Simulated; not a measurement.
These are results of DFT PBE, scalar-relativistic, plane waves, PAW, and for the lanthanide a 4f-in-core norm-conserving potential, in the program, not measurements. Settings: cutoff 690 eV, Γ-centred meshes spaced at most about 0.3 Å⁻¹, and about 0.25 Å⁻¹ or finer for metals (2π included), Gaussian smearing. Spin is collinear in cells that carry moments; the others ran without spin or lost their moments.

All energies are static (0 K, no zero-point motion).

Two relaxed structures of Tb4WO:

A. (no moments)

```
CELL_PARAMETERS angstrom
2.74542 1.58507 5.56181
-2.74542 1.58507 5.56181
0.00000 -3.17014 5.56181
ATOMIC_POSITIONS crystal
Tb 0.37458 0.37458 0.37458
Tb 0.83283 0.83283 0.83283
Tb 0.16717 0.16717 0.16717
Tb 0.62542 0.62542 0.62542
W 0.00000 0.00000 0.00000
O 0.50000 0.50000 0.50000
```

B. (parallel moments up to 0.7 μB)

```
CELL_PARAMETERS angstrom
3.43951 0.00000 0.00000
-1.71975 2.97870 0.00000
0.00000 0.00000 13.59652
ATOMIC_POSITIONS crystal
Tb 0.33333 0.66667 0.89791
Tb 0.33333 0.66667 0.33436
Tb 0.66667 0.33333 0.66564
Tb 0.66667 0.33333 0.10209
W 0.00000 0.00000 0.50000
O 0.00000 0.00000 0.00000
```

Problem. Which would you expect to be lower, and how large is the difference?

Solution. B is lower, by 180 meV/atom. A has space group R-3m (No. 166), 24.2 Å³/atom and no gap on its mesh; B has space group P-3m1 (No. 164), 23.2 Å³/atom and no gap. Counting Tb or W atoms around O (for each partner element, those within 1.25 times its shortest distance or 1.15 times the sum of covalent radii, where it is the nearest in units of that sum or under 1.3), A has O 2 and B has O 6. Their magnetic states differ too, which can make part of the margin. The denser one is the lower, and pressure would at first widen the difference. In A, Tb on its first site is surrounded by 1 O at 2.09 Å, 3 W at 3.24 Å, 4 Tb at 3.46 Å, 6 Tb at 3.79–3.80 Å and 1 Tb at 4.19 Å; W is surrounded by 2 Tb at 2.79 Å and 6 Tb at 3.24 Å; O is surrounded by 2 Tb at 2.09 Å and 6 Tb at 3.17 Å; 1 more site not described. In B, Tb on its first site has 3 O at 2.42 Å, 9 Tb at 3.41–3.44 Å and 3 Tb at 3.73 Å; W has 6 Tb at 3.00 Å and 6 W at 3.44 Å; around O lie 6 Tb at 2.42 Å; 1 more site not described. Both come from invented guesses.

Spin–orbit coupling, which can matter for W, is left out. A magnetic state wasn't ruled out in cells without spin, among them R-3m. Another magnetic order may lie lower. Cells relaxed within their symmetry can be saddle points.

The lanthanide is trivalent by construction, without f bands, f moments or other valences.
